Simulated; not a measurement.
## Structures of Ge₂Os: which is lowest?

Plane-wave DFT with scalar-relativistic PAW potentials, cutoff 420 eV, Γ-centred meshes chosen by cell and gap, Gaussian smearing with energies taken to zero width. Every cell was relaxed (cell and atoms) in a run of its own, within the symmetry of its start. Functional: PBE.

Relaxed structures (starts from databases or built by putting these elements on another compound's sites):
A. P-62m, 9 atoms in the computed cell, a = 7.221 Å, c = 3.107 Å; sites (symmetry × multiplicity) Ge m2m × 3 + m2m × 3, Os -6.. × 2 + -62m × 1; start: built
B. Pnnm, 6 atoms in the computed cell, a = 6.168 Å, b = 6.187 Å, c = 3.118 Å; sites (symmetry × multiplicity) Ge ..m × 4, Os ..2/m × 2; start: built

Question: Rank them by energy. Could pressure change the order?

Answer:
```csv
structure,group,E − E(lowest) (meV/atom),V (Å³/atom),gap on mesh (eV)
B,Pnnm,0.0,19.83,0.07
A,P-62m,123,15.59,0.00
```

B is lowest, 123 meV/atom under A. A is denser by 4.24 Å³/atom, so pressure favours it: ΔE/ΔV, with ΔE in eV and 1 eV/Å³ = 160.2 GPa, gives about 4.6 GPa for equal enthalpy if both cells were rigid, a rough figure since the two compress differently. Other structures may lie lower than all of these, and vibrations aren't counted.

Spin-orbit coupling is left out, which matters for the bands of heavy elements.

Time and hardware: of two timed runs behind this (PBE cell relaxation; inputs of 6 to 9 atoms), the shorter took 2.2 min of wall time and the longer 4.9 min, on one thread of Intel Xeon 6975P-C (Granite Rapids) or Intel Xeon Platinum 8259CL (Skylake/Cascade Lake). The hosts were shared, and the program was a development build.
